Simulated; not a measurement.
Method: DFT PBE, scalar-relativistic, plane waves, PAW. All cells share a 420 eV cutoff and Γ-centred k meshes spaced about 0.3 Å⁻¹ or finer (0.25 for metals, 2π included). These runs have no spin polarisation.

These are static total energies at zero pressure.

Two relaxed structures of TiGeRu₄:

A.

```yaml
crystal:
  lattice:
    - [2.84485, 0.00000, 0.00000]
    - [-1.42242, 2.46371, 0.00000]
    - [0.00000, 0.00000, 12.36347]
  atoms:
    - { symbol: Ti, position: [0.00000, 0.00000, 0.00000] }
    - { symbol: Ge, position: [0.33333, 0.66667, 0.50000] }
    - { symbol: Ru, position: [0.33333, 0.66667, 0.17034] }
    - { symbol: Ru, position: [0.00000, 0.00000, 0.34314] }
    - { symbol: Ru, position: [0.33333, 0.66667, 0.82966] }
    - { symbol: Ru, position: [0.00000, 0.00000, 0.65686] }
```

B.

```yaml
crystal:
  lattice:
    - [2.83632, 0.00000, 0.00000]
    - [0.00000, 3.86780, 0.00000]
    - [0.00000, 0.00000, 7.86753]
  atoms:
    - { symbol: Ti, position: [0.00000, 0.00000, 0.00000] }
    - { symbol: Ge, position: [0.50000, 0.50000, 0.50000] }
    - { symbol: Ru, position: [0.00000, 0.00000, 0.33019] }
    - { symbol: Ru, position: [0.00000, 0.00000, 0.66981] }
    - { symbol: Ru, position: [0.50000, 0.50000, 0.17671] }
    - { symbol: Ru, position: [0.50000, 0.50000, 0.82329] }
```

**Question.** Which form is favoured at zero pressure, and by what margin per atom?

**Answer.** B is lower, by 64 meV/atom. A has space group P-6m2 (No. 187), 14.4 Å³/atom and no gap on its mesh; B has space group Pmmm (No. 47), 14.4 Å³/atom and no gap. Counting Ru or Ti atoms around Ge (for each partner element, those within 1.25 times its shortest distance or 1.15 times the sum of covalent radii, where it is the nearest in units of that sum or under 1.3), A has Ge 6 and B has Ge 10. Both come from trial cells of a structure search, whose lowest cell (Pmma, 14.3 Å³/atom) lies 39 meV/atom below the lower of the two.

Trial moments fell under 0.15 μB along the way in P-6m2 and Pmmm; another start might hold them. Cells relaxed within their symmetry can be saddle points. Some candidate types were left out of the draw beforehand, so a known form may be missing.

Wall-clock times, where recorded: PBE single point (2 runs, 6 atoms), 35 to 36 s each on one thread; PBE cell relaxation (3 runs, 6 to 12 atoms), 2.2 to 2.8 min each on 1 to 4 threads. They ran on Arm Neoverse V2. Launch command of the longest: `dft run input.yaml --threads 1 --pin off --max-ram 2560MiB --backend cpu --events-out ev --progress --plain --runs-dir out`. This isn't a like-for-like benchmark. The hosts were shared, so the times are rough. The program was a development build.
